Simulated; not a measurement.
**Polymorphs of NbAl4Ga2**

Level of theory: DFT PBE, scalar-relativistic, plane waves, PAW. Settings: cutoff 420 eV, Γ-centred meshes spaced at most about 0.3 Å⁻¹, and about 0.25 Å⁻¹ or finer for metals (2π included), Gaussian smearing. No spin polarisation.

Formation energies are uncorrected and refer to the elements' standard structures at the same level.

Temperature and zero-point effects are left out. The comparison covers the computed candidates alone.

Invented guesses were relaxed alike, and ends that match in structure were merged. ΔE counts from the first row. Coordination counts all near atoms (those within 1.25 times the shortest distance at each site; a plus sign parts nearer from farther groups; a slash parts the counts of unlike sites). The ends were matched against large subsets of the Crystallography Open Database and the Materials Project, so a missing match doesn't prove that a structure is unreported.

```json
{"#": "1", "reached from": "random cell", "type and space group": "I4/mmm (No. 139)", "atoms": "7", "Å³/atom": "17.6", "coordination": "Nb 12, Al 10, Ga 10", "ΔE (meV/atom)": "0", "gap on mesh (eV)": "0.00", "in databases": "no match"}
{"#": "2", "reached from": "PrRe4Si2 type (Cmmm)", "type and space group": "Cmmm (No. 65)", "atoms": "7", "Å³/atom": "16.5", "coordination": "Nb 14, Al 12, Ga 11", "ΔE (meV/atom)": "62", "gap on mesh (eV)": "0.00", "in databases": "no match"}
{"#": "3", "reached from": "random cell", "type and space group": "P6/mmm (No. 191)", "atoms": "7", "Å³/atom": "19.3", "coordination": "Nb 8, Al 2+6/6+4, Ga 12", "ΔE (meV/atom)": "229", "gap on mesh (eV)": "0.00", "in databases": "no match"}
```

The lowest: Space group I4/mmm (No. 139), tetragonal, a = 5.636 Å, c = 7.760 Å. Al is surrounded by 2 Nb at 2.78 Å, 4 Ga at 2.78 Å and 4 Al at 2.82 Å; Nb is surrounded by 8 Al at 2.78 Å and 4 Ga at 2.82 Å; Ga has 8 Al at 2.78 Å and 2 Nb at 2.82 Å. Its energy over the elements is −0.12 eV/atom. It lies below the elements, which doesn't yet make it stable against other compounds or structures. An observed structure of this formula, if there is one, may be missing.

```
Al Nb Ga
1.0
    -2.81786    2.81786    3.88001
     2.81786   -2.81786    3.88001
     2.81786    2.81786   -3.88001
Al Nb Ga
4 1 2
Direct
  0.50000 0.50000 0.50000
  0.00000 0.00000 0.50000
  0.50000 0.00000 0.00000
  0.00000 0.50000 0.00000
  0.50000 0.50000 0.00000
  0.50000 0.00000 0.50000
  0.00000 0.50000 0.50000
```

The second: Space group Cmmm (No. 65), orthorhombic, a = 4.667 Å, b = 17.255 Å, c = 2.868 Å. Around Al on its first site lie 2 Ga at 2.66 Å, 8 Al at 2.82–2.96 Å and 2 Nb at 2.91 Å; around Al on its second site lie 10 Al at 2.67–2.96 Å and 2 Ga at 2.81 Å; around Nb lie 2 Nb at 2.87 Å, 4 Al at 2.91 Å and 8 Ga at 3.01 Å; Ga has 1 Ga at 2.50 Å, 4 Al at 2.66–2.81 Å, 2 Ga at 2.87 Å and 4 Nb at 3.01 Å. Counting all near atoms, the first has Nb 12, Al 10, Ga 10 and the second has Nb 14, Al 12, Ga 11. Cells relaxed within their symmetry can be saddle points.

```
Al Nb Ga
1.0
     2.33367   -8.62774    0.00000
     2.33367    8.62774    0.00000
     0.00000    0.00000    2.86782
Al Nb Ga
4 1 2
Direct
  0.85308 0.14692 0.50000
  0.14692 0.85308 0.50000
  0.71254 0.28746 0.00000
  0.28746 0.71254 0.00000
  0.00000 0.00000 0.00000
  0.57247 0.42753 0.50000
  0.42753 0.57247 0.50000
```

Some candidate types were left out of the draw beforehand, so a known form may be missing.
